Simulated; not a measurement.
**CdH2O2: settings compared**

Run with:

```bash
dft run input.yaml --threads 1 --pin off --max-ram 2560MiB --backend cpu --events-out ev --progress --plain --runs-dir out
```

input.yaml:

```yaml
crystal:
  lattice:
    - [-0.090864, 0.0, 3.424071]
    - [5.699407, 0.0, 0.0]
    - [2.804271, 5.143453, 1.712036]
  atoms:
    - { symbol: Cd, position: [0.84746, 0.84746, 0.30508] }
    - { symbol: Cd, position: [0.15254, 0.15254, 0.69492] }
    - { symbol: H, position: [0.162532, 0.675914, 0.67609] }
    - { symbol: H, position: [0.838622, 0.352004, 0.32391] }
    - { symbol: H, position: [0.832, 0.5, 0.0] }
    - { symbol: O, position: [0.489, 0.115, 0.0] }
    - { symbol: O, position: [0.2154, 0.5994, 0.5592] }
    - { symbol: O, position: [0.7746, 0.1586, 0.4408] }
    - { symbol: H, position: [0.25, 0.666, 0.0] }
    - { symbol: O, position: [0.942, 0.687, 0.0] }
  symmetry: { tolerance: 0.0003 }
kpoints:
  mp_grid: { grid: [6, 6, 6], shift: [0, 0, 0] }
magnetization:
  spin_polarized: false
scf:
  occupations: { method: fermi_dirac }
hamiltonian:
  pseudopotentials: { kind: paw }
  xc: pbe
basis:
  ecutwfc: 420
output:
  forces: true
  stress: true
  eigenvalues: true
```

Origin of the cell: a database entry, scaled a little.

The smearing width isn't typed, so it takes its default of 0.1 eV.

Output of this run (shortened):

```
Pseudopotentials: kind: paw
Pseudopotential: Cd, paw, valence charge 20, recommended cutoff 420 eV (normal), Cd.paw
Pseudopotential: H, paw, valence charge 1, recommended cutoff 420 eV (normal), H.paw
Pseudopotential: O, paw, valence charge 6, recommended cutoff 420 eV (normal), O.paw
Functional definition: PBE
  exchange = pbe_x(kappa = kappa, mu = beta*pi^2/3)
  correlation = pbe_c(beta = beta)
Crystal: 10 atoms, lattice volume = 100.375 Å³
Basis set: ecut = 420 eV, 1965 PW (Γ), exchange–correlation on 48×80×90 points (8 copies of the dense FFT grid, shifted against one another)
Bands: 44, of which v1, the nominal top of the filled ones, is band 34 counted from 1 (33 counted from 0)
Symmetry: 2 space group operations
Space group: Cm (ITA 8), of the structure as read, at distance tolerance 1.4e-3 Å
[… 7 lines left out …]
Initial density: superposition of atomic densities (neutral atoms: chi_scale 0, normalization atom), corrected by the library's trained network
Functional: x = pbe(κ = 0.804, μ = 0.219515), c = pbe(β = 0.066725)
SCF iter   1: F=—  HF=-18840.018231 eV  Δρ=2.10e-3  dr2=3.15e-3  defer=63
SCF iter   2: F=—  HF=-18840.018914 eV  Δρ=1.36e-3  dr2=1.03e-3  defer=91
SCF iter   3: F=—  HF=-18840.018538 eV  Δρ=6.53e-4  dr2=2.79e-4  defer=39
SCF iter   4: F=—  HF=-18840.018577 eV  Δρ=3.35e-4  dr2=8.52e-5  defer=39
SCF iter   5: F=—  HF=-18840.018617 eV  Δρ=8.80e-5  dr2=1.24e-5  defer=39
SCF iter   6: F=—  HF=-18840.018627 eV  Δρ=3.18e-5  dr2=1.62e-6  defer=39
SCF iter   7: F=—  HF=-18840.018628 eV  Δρ=1.96e-5  dr2=3.29e-7  defer=39
SCF iter   8: F=-18840.018628 eV  HF=-18840.018628 eV  Δρ=6.62e-6  dr2=3.44e-8
SCF 1 converged in 8 iterations: F = -18840.018628 eV  dr2 = 3.44e-8
SCF converged after 8 iterations
Free energy (F): -18840.018628 eV
Harris-Foulkes:  -18840.018628 eV  (|F-HF|=2.70e-8)
Internal energy: -18840.011559 eV  (E = F + TS)
E sigma→0 (E₀):  -18840.015094 eV
Entropy (-TS):   -0.007070 eV (-0.707 meV/atom)
Fermi energy:    7.671735 eV
--- Per-component energies (eV) ---
  E_band       = -1042.106490
  E_kinetic    = 1761.091995
  E_local      = -9181.041239  (includes V_loc(G=0)·N_el)
  E_nonlocal   = 270.093739
  E_hartree    = 4100.789451
  E_xc         = -681.266803
  E_vxc        = -861.929905  (∫ρ·V_xc dr)
  E_paw        = -8804.681545  (= ΣΔE_a)
  E_vpaw       = -1231.905164  (= ΣTr[D̂ρ^β])
  E_aug_tail   = 0.005101  (compensation charges beyond the density's cutoff)
  E_ewald      = -6305.002260
  E_smearing   = -0.007070  (= −TS)
  Σ components = -18840.018628   (vs F -18840.018628, Δ=0.00e0)
--- Forces (eV/Å), atoms counted from 1 ---
  atom   1  Cd     1.232957    -0.890154    -0.070617
  atom   2  Cd     1.232956     0.890155    -0.070617
  atom   3  H     -0.495478    -0.011465    -0.005922
[… 2 lines left out …]
  atom   6  O     -0.502352    -0.000000     0.041645
  atom   7  O      0.458677    -0.430734     0.039230
  atom   8  O      0.458677     0.430734     0.039230
  atom   9  H      0.336482     0.000000    -2.548785
  atom  10  O     -4.500301    -0.000000     1.789223
  max |Σ_I F_I| component: 2.76e-5 eV/Å
--- Stress (GPa, compression-positive) ---
       -0.222320      -0.000000      -3.084514
       -0.000000       9.173917       0.000001
       -3.084515       0.000001      -5.043581
  P = ⅓ Tr σ = 1.3027 GPa (13.027 kbar)
```

The same input was run again with these changes:

1. `scf.occupations.method` fermi_dirac → tetrahedron_uncorrected
2. `total_charge` default → 1
3. `kpoints.mp_grid.grid` [6, 6, 6] → [2, 2, 2]; `scf.initial_density.chi_scale` default → 0.1
4. `scf.algorithm` default → direct_min; `scf.occupations.width` default → 0.15

```json
{"run": "base", "end": "converged", "SCF iterations": "8", "P (GPa)": "1.30", "max force component (eV/Å)": "4.500", "moment (μB)": "–", "ΔE(σ→0) (meV/atom)": "0"}
{"run": "1", "end": "converged", "SCF iterations": "8", "P (GPa)": "1.28", "max force component (eV/Å)": "4.513", "moment (μB)": "–", "ΔE(σ→0) (meV/atom)": "0.02"}
{"run": "2", "end": "converged", "SCF iterations": "11", "P (GPa)": "–", "max force component (eV/Å)": "4.319", "moment (μB)": "–", "ΔE(σ→0) (meV/atom)": "–"}
{"run": "3", "end": "converged", "SCF iterations": "11", "P (GPa)": "2.12", "max force component (eV/Å)": "4.346", "moment (μB)": "–", "ΔE(σ→0) (meV/atom)": "38.41"}
{"run": "4", "end": "converged", "SCF iterations": "6", "P (GPa)": "1.33", "max force component (eV/Å)": "4.490", "moment (μB)": "–", "ΔE(σ→0) (meV/atom)": "0.21"}
```

Energies are compared only where functional, datasets, charge and starting cell are the same.

Not properties of the system: run 3 (too coarse or loose: `kpoints.mp_grid.grid` = [2, 2, 2]).

Caveats of the base run: the database entry stands far from equilibrium and may be faulty; the k mesh is coarse if the cell is a metal.

Run 1: no spin, though holes on the anions or broken bonds may carry moments.
Run 2: charged cell with a uniform background, whose pressure depends on convention; no moments, though an odd count or open d shells may carry them.

The base run ran for 26 s on 1 thread of Arm Neoverse V1 (shared host), peak memory 0.46 GiB, from the program's own first density.
